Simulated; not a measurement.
Molecular dynamics on a 2×2×2 supercell (24 atoms) of PdS2 (fluorite), relaxed with r2SCAN. Forces come from PBE: a Langevin thermostat at fixed volume, 1300 K, steps of 1.5 fs. Classical nuclei, no spin polarisation; a few dozen steps show the first response, not equilibrium. The structure comes from a prototype and may be hypothetical.

```yaml
crystal:
  lattice:
    - [0.0, 5.9559850373, 5.9559850373]
    - [5.9559850373, 0.0, 5.9559850373]
    - [5.9559850373, 5.9559850373, 0.0]
  atoms:
    - { symbol: Pd, position: [0.0, 0.0, 0.0] }
    - { symbol: S, position: [0.125, 0.125, 0.125] }
    - { symbol: S, position: [0.375, 0.375, 0.375] }
    - { symbol: Pd, position: [0.0, 0.0, 0.5] }
    - { symbol: S, position: [0.125, 0.125, 0.625] }
    - { symbol: S, position: [0.375, 0.375, 0.875] }
    - { symbol: Pd, position: [0.0, 0.5, 0.0] }
    - { symbol: S, position: [0.125, 0.625, 0.125] }
    - { symbol: S, position: [0.375, 0.875, 0.375] }
    - { symbol: Pd, position: [0.0, 0.5, 0.5] }
    - { symbol: S, position: [0.125, 0.625, 0.625] }
    - { symbol: S, position: [0.375, 0.875, 0.875] }
    - { symbol: Pd, position: [0.5, 0.0, 0.0] }
    - { symbol: S, position: [0.625, 0.125, 0.125] }
    - { symbol: S, position: [0.875, 0.375, 0.375] }
    - { symbol: Pd, position: [0.5, 0.0, 0.5] }
    - { symbol: S, position: [0.625, 0.125, 0.625] }
    - { symbol: S, position: [0.875, 0.375, 0.875] }
    - { symbol: Pd, position: [0.5, 0.5, 0.0] }
    - { symbol: S, position: [0.625, 0.625, 0.125] }
    - { symbol: S, position: [0.875, 0.875, 0.375] }
    - { symbol: Pd, position: [0.5, 0.5, 0.5] }
    - { symbol: S, position: [0.625, 0.625, 0.625] }
    - { symbol: S, position: [0.875, 0.875, 0.875] }
kpoints:
  mp_grid: { grid: [2, 2, 2] }
hamiltonian:
  xc: pbe
scf:
  occupations: { method: fermi_dirac, width: 0.112 }
md:
  ensemble: nvt_langevin
  temperature: 1300
  timestep: 1.5
  n_steps: 40
  initial_velocities: maxwell_boltzmann
  seed: 6857
```

Run as `dft run input.yaml --threads 4 --pin off --max-ram 3686MiB --backend cpu --events-out ev --progress --plain --runs-dir out`. It took 7.4 min on 4 threads of Intel(R) Xeon(R) Processor @ 2.50GHz (Skylake/Cascade Lake), on a shared host; peak host memory 1.9 GiB.

| step | t (fs) | T (K) | free energy F from step 0 (meV/atom) | kinetic energy (meV/atom) | largest force (eV/Å) |
| --- | --- | --- | --- | --- | --- |
| 0 | 0 | 1246 | 0.0 | 161.0 | 0.00 |
| 1 | 1.5 | 1295 | 0.2 | 167.4 | 0.07 |
| 2 | 3 | 1239 | 0.9 | 160.1 | 0.15 |
| 3 | 4.5 | 1229 | 2.0 | 158.9 | 0.22 |
| 4 | 6 | 1187 | 3.6 | 153.5 | 0.29 |
| 5 | 7.5 | 1211 | 5.5 | 156.5 | 0.37 |
| 6 | 9 | 1227 | 7.9 | 158.7 | 0.45 |
| 7 | 10.5 | 1252 | 10.6 | 161.8 | 0.53 |
| 8 | 12 | 1256 | 13.6 | 162.3 | 0.61 |
| 9 | 13.5 | 1192 | 16.8 | 154.1 | 0.70 |
| 10 | 15 | 1177 | 20.2 | 152.2 | 0.79 |
| 11 | 16.5 | 1094 | 23.6 | 141.4 | 0.88 |
| 12 | 18 | 1058 | 27.0 | 136.7 | 0.95 |
| 13 | 19.5 | 981 | 30.6 | 126.8 | 1.03 |
| 14 | 21 | 1020 | 34.1 | 131.9 | 1.11 |
| 15 | 22.5 | 1022 | 37.7 | 132.2 | 1.19 |
| 16 | 24 | 997 | 41.1 | 128.9 | 1.26 |
| 17 | 25.5 | 925 | 44.3 | 119.6 | 1.33 |
| 18 | 27 | 926 | 47.4 | 119.7 | 1.38 |
| 19 | 28.5 | 896 | 50.2 | 115.9 | 1.42 |
| 20 | 30 | 878 | 52.5 | 113.5 | 1.44 |
| 21 | 31.5 | 992 | 54.9 | 128.3 | 1.44 |
| 22 | 33 | 995 | 57.3 | 128.7 | 1.43 |
| 23 | 34.5 | 1001 | 59.7 | 129.3 | 1.40 |
| 24 | 36 | 996 | 62.0 | 128.8 | 1.36 |
| 25 | 37.5 | 980 | 64.3 | 126.7 | 1.34 |
| 26 | 39 | 976 | 66.8 | 126.2 | 1.36 |
| 27 | 40.5 | 977 | 69.2 | 126.3 | 1.47 |
| 28 | 42 | 956 | 71.6 | 123.6 | 1.64 |
| 29 | 43.5 | 1061 | 74.0 | 137.1 | 1.82 |
| 30 | 45 | 965 | 76.2 | 124.8 | 2.00 |
| 31 | 46.5 | 951 | 78.1 | 123.0 | 2.18 |
| 32 | 48 | 923 | 79.8 | 119.3 | 2.37 |
| 33 | 49.5 | 913 | 81.6 | 118.0 | 2.54 |
| 34 | 51 | 982 | 83.6 | 126.9 | 2.72 |
| 35 | 52.5 | 993 | 85.6 | 128.3 | 2.90 |
| 36 | 54 | 996 | 87.2 | 128.7 | 3.08 |
| 37 | 55.5 | 1012 | 88.7 | 130.9 | 3.24 |
| 38 | 57 | 992 | 90.0 | 128.3 | 3.36 |
| 39 | 58.5 | 952 | 91.2 | 123.1 | 3.44 |
| 40 | 60 | 987 | 92.4 | 127.6 | 3.50 |

The temperature starts at 1246 K, is lowest at step 20 (878 K, 30 fs) and ends at 987 K. The thermostat hasn't had time to restore it. By the last step the atoms have moved 0.34 Å in the root mean square, the drift of the whole cell taken out, 0.50 Å at most.

Positions (Å) and forces (eV/Å) at step 40:
```
Pd  -0.243  -0.030   0.128     0.872   0.274  -0.996
S    1.482   1.446   1.652     0.096   0.065   0.361
S    4.649   4.532   4.295    -0.176  -0.066   0.170
Pd   3.122   2.974   0.136    -0.091  -0.155   0.616
S    4.705   4.616   1.753    -1.038  -0.185  -0.373
S    7.344   7.564   4.744    -0.074  -0.023   0.042
Pd   2.988  -0.431   2.839    -0.168   1.042   0.174
S    4.379   1.135   4.190     0.434   0.031  -0.083
S    7.743   4.532   7.486    -0.065  -0.005   0.030
Pd   5.852   2.834   2.841     0.655   0.263   0.806
S    7.221   4.140   4.533     0.738  -0.392  -0.443
S   10.357   7.560   6.972    -0.010   0.087   0.943
Pd   0.049   3.351   2.960     1.928  -1.129  -1.308
S    1.624   4.644   4.469    -1.396  -1.447   1.064
S    4.662   7.162   7.704    -0.623  -0.231  -0.151
Pd   2.809   6.037   3.360     2.247  -0.027  -2.679
S    4.611   7.798   4.443    -0.206   0.406   0.191
S    7.361  10.648   7.359     0.298  -0.244   0.004
Pd   3.026   3.072   5.901    -0.389   0.391  -0.372
S    4.551   4.412   7.329    -0.071  -0.323  -0.504
S    7.864   7.498  10.614    -1.554   1.137   0.591
Pd   6.138   5.736   5.778    -0.413   0.244   1.055
S    7.399   7.679   7.231     0.264  -0.085  -0.292
S   10.520  10.079  10.381    -1.259   0.372   1.154
```
